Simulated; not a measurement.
Input

```yaml
crystal:
  lattice:
    - [2.309231002, 0.0, 0.0]
    - [0.0, 2.309231002, 0.0]
    - [0.0, 0.0, 2.309231002]
  atoms:
    - { symbol: Mn, position: [0.0, 0.0, 0.0], spin: 0.597 }
hamiltonian:
  xc: rpbe
  pseudopotentials:
    kind: paw
    paw:
      Mn: "pseudopotentials/Mn.paw"
basis:
  ecutwfc: 420
  fft_grid_basis: typed
kpoints:
  mp_grid: { grid: [22, 22, 22], shift: [0, 0, 0] }
magnetization:
  spin_polarized: true
scf:
  occupations: { method: fermi_dirac, width: 0.05 }
output:
  write_density: true
  write_potential: true
  elf: true
  volumetric_format: npy
```

Output

```
Engine: dft, aarch64-unknown-linux-gnu
Pseudopotentials: kind: paw
Pseudopotential: Mn, paw, valence charge 15, recommended cutoff 420 eV (normal) 
Functional definition: RPBE
  parameter kappa = 0.804
  parameter beta = 0.06672455060314922
  exchange = rpbe_x(kappa = kappa, mu = beta*pi^2/3)
  correlation = pbe_c(beta = beta)
Crystal: 1 atoms, lattice volume = 12.314 Å³
Basis set: ecut = 420 eV, 251 PW (Γ)
Bands: 12, of which v1, the nominal top of the filled ones, is band 8 counted from 1 (7 counted from 0)
Symmetry: 48 space group operations
Space group: Pm-3m (ITA 221), of the structure as read, at distance tolerance 2.3e-5 Å
Magnetic group: BNS 221.92 (UNI 1594), of the structure as read, at distance tolerance 2.3e-5 Å
k-points: 364 of 10648
Non-local potential: Mn, projectors of the file, l = 0: 3, l = 1: 2, l = 2: 3, l = 3: 1
PAW form: soft (Blöchl's): semilocal exchange-correlation on the pseudo side does not see the compensation charge
PAW frozen core: Mn, regenerated for the run's functional, and the local potential with it (the file was generated under x = pbe(κ = 0.804, μ = 0.2195149727645171), c = pbe(β = 0.06672455060314922))
PAW one-centre angular grid: Mn, 590 points (default); XC on 64 Gauss nodes
Initial density: superposition of atomic densities (chi_scale 0.1, normalization cell)
Starting moments: Σ|m| = 0.597 μB on 1 of 1 site
Initial wavefunctions: pseudopotential atomic-orbital guess
Functional: x = rpbe, c = pbe(β = 0.06672455060314922)
SCF iter   1: F=—  HF=-3902.151044 eV  |F-HF|=—  |Δ(HF+E_count)|=         —  Δρ=1.03e-1 (↑1.03e-1 ↓4.44e-2)  dr2=1.54e0  dr2_m=1.65e-1  M=0.201 μB ∫|m|=0.203 μB  β_m=0.30  ethr=3.10e-3  ⟨swp⟩=3.6  Hψ=40966  notcnv=0
Mixer restart at iter 1: flushing history
SCF iter   2: F=—  HF=-3901.574996 eV  |F-HF|=—  |Δ(HF+E_count)|=   5.76e-1  Δρ=3.02e-2 (↑3.02e-2 ↓2.40e-2)  dr2=1.43e-1  dr2_m=1.62e-2  M=0.337 μB ∫|m|=0.340 μB  β_m=0.35  ethr=3.10e-3  ⟨swp⟩=3.2  Hψ=20099  notcnv=0  defer=64
SCF iter   3: F=—  HF=-3901.983144 eV  |F-HF|=—  |Δ(HF+E_count)|=   4.08e-1  Δρ=1.67e-2 (↑1.67e-2 ↓1.45e-2)  dr2=2.83e-2  dr2_m=8.43e-3  M=0.454 μB ∫|m|=0.460 μB  β_m=0.66  ethr=9.50e-4  ⟨swp⟩=2.1  Hψ=11889  notcnv=0  defer=64
SCF iter   4: F=—  HF=-3902.420546 eV  |F-HF|=—  |Δ(HF+E_count)|=   4.37e-1  Δρ=2.75e-2 (↑2.75e-2 ↓8.14e-3)  dr2=8.77e-2  dr2_m=1.72e-2  M=0.555 μB ∫|m|=0.567 μB  β_m=0.83  ethr=1.89e-4  ⟨swp⟩=2.5  Hψ=15403  notcnv=0  defer=60
SCF iter   5: F=—  HF=-3902.501330 eV  |F-HF|=—  |Δ(HF+E_count)|=   8.08e-2  Δρ=4.91e-3 (↑4.91e-3 ↓2.31e-3)  dr2=1.09e-3  dr2_m=1.37e-3  M=0.586 μB ∫|m|=0.603 μB  β_m=0.90  ethr=1.89e-4  ⟨swp⟩=3.0  Hψ=18975  notcnv=0  defer=60
SCF iter   6: F=—  HF=-3902.505004 eV  |F-HF|=—  |Δ(HF+E_count)|=   3.67e-3  Δρ=1.45e-3 (↑6.16e-4 ↓1.45e-3)  dr2=6.69e-5  dr2_m=1.14e-4  M=0.602 μB ∫|m|=0.621 μB  β_m=0.95  ethr=7.26e-6  ⟨swp⟩=2.8  Hψ=21548  notcnv=0  defer=59
SCF iter   7: F=—  HF=-3902.504995 eV  |F-HF|=—  |Δ(HF+E_count)|=   9.35e-6  Δρ=3.38e-4 (↑2.87e-4 ↓3.38e-4)  dr2=3.45e-5  dr2_m=1.41e-7  M=0.612 μB ∫|m|=0.632 μB  β_m=0.98  ethr=4.46e-7  ⟨swp⟩=2.2  Hψ=11221  notcnv=0  defer=59
SCF iter   8: F=—  HF=-3902.504994 eV  |F-HF|=—  |Δ(HF+E_count)|=   3.71e-7  Δρ=1.41e-4 (↑1.41e-4 ↓3.44e-5)  dr2=2.48e-6  dr2_m=4.24e-7  M=0.614 μB ∫|m|=0.634 μB  β_m=0.99  ethr=2.30e-7  ⟨swp⟩=1.8  Hψ=10225  notcnv=0  defer=59
SCF iter   9: F=—  HF=-3902.504994 eV  |F-HF|=—  |Δ(HF+E_count)|=   5.30e-8  Δρ=1.76e-5 (↑1.03e-5 ↓1.76e-5)  dr2=5.88e-9  dr2_m=2.18e-8  M=0.614 μB ∫|m|=0.634 μB  β_m=0.95  ethr=1.65e-8  ⟨swp⟩=2.2  Hψ=11432  notcnv=0  defer=59
SCF iter  10: F=—  HF=-3902.504994 eV  |F-HF|=—  |Δ(HF+E_count)|=   1.38e-9  Δρ=2.75e-6 (↑2.75e-6 ↓5.64e-7)  dr2=8.20e-10  dr2_m=2.09e-10  M=0.614 μB ∫|m|=0.634 μB  β_m=0.92  ethr=3.92e-11  ⟨swp⟩=2.4  Hψ=14258  notcnv=0  defer=59
SCF iter  11: F=-3902.504994 eV  HF=-3902.504994 eV  |F-HF|=9.09e-12  |Δ(HF+E_count)|=  3.55e-11  Δρ=2.76e-7 (↑2.76e-7 ↓1.07e-7)  dr2=1.30e-11  dr2_m=1.01e-12  M=0.614 μB ∫|m|=0.634 μB  ethr=5.47e-12  ⟨swp⟩=1.4  Hψ=23795  notcnv=0
SCF 1 converged in 11 iterations: F = -3902.504994 eV  dr2 = 1.30e-11
SCF converged after 11 iterations
Magnetization: 0.6141 μB (7.8071 up, 7.1929 down)
Absolute magnetization: 0.6338 μB (∫|ρ↑−ρ↓|, with the PAW one-centre terms)
Spin contamination: 0.0067 ħ² per cell (⟨S²⟩ above its minimum at these occupations)
Per-site moments (μB) at R_I (Å): [(0.5971248837867702, 0.9525577883250002)]
Free energy (F): -3902.504994 eV
Harris-Foulkes:  -3902.504994 eV  (|F-HF|=9.09e-12)
Internal energy: -3902.492389 eV  (E = F + TS)
E sigma→0 (E₀):  -3902.498692 eV
Entropy (-TS):   -0.012606 eV (-12.606 meV/atom)
Fermi energy:    17.700538 eV
--- Per-component energies (eV) ---
  E_band       = -197.679149
  E_kinetic    = 308.464402
  E_local      = -1781.467264  (includes V_loc(G=0)·N_el)
  E_nonlocal   = 239.526059
  E_hartree    = 740.028426
  E_xc         = -114.629498
  E_vxc        = -146.623851  (∫ρ·V_xc dr)
  E_paw        = -1303.958159  (= ΣΔE_a)
  E_vpaw       = -297.635535  (= ΣTr[D̂ρ^β])
  E_aug_tail   = -0.000010  (compensation charges beyond the density's cutoff)
  E_ewald      = -1990.406655
  E_core_change = -0.049688  (= ΣΔE_core)
  E_smearing   = -0.012606  (= −TS)
  E_closure    = -0.000000  (closes the sum)
  Σ components = -3902.504994   (vs F -3902.504994, Δ=0.00e0)
--- Band table (eV; the first three rows and the last of 728) ---
  k-point 0 ↑: bands = ["-62.1433", "-30.3762", "-30.3762", "-30.3762", "9.7762", "14.0442", "14.0442", "18.8954", "18.8954", "18.8954", "37.4291", "37.4291"]
  k-point 1 ↑: bands = ["-62.1410", "-30.3924", "-30.3748", "-30.3748", "9.8423", "14.0571", "14.0871", "18.8563", "18.8563", "18.8985", "36.6738", "37.5243"]
  k-point 2 ↑: bands = ["-62.1341", "-30.4398", "-30.3707", "-30.3707", "10.0378", "14.0952", "14.2140", "18.7435", "18.7435", "18.9074", "35.1112", "37.8055"]
  k-point 363 ↓: bands = ["-61.1007", "-30.2659", "-30.2659", "-30.2659", "14.8166", "14.8166", "14.8166", "20.7694", "20.7694", "29.4781", "31.3665", "31.3665"]
```

The run behind this took 6.9 s (wall time) on 2 threads of Arm Neoverse V1. The host was shared, so the time is rough. The program was a development build.
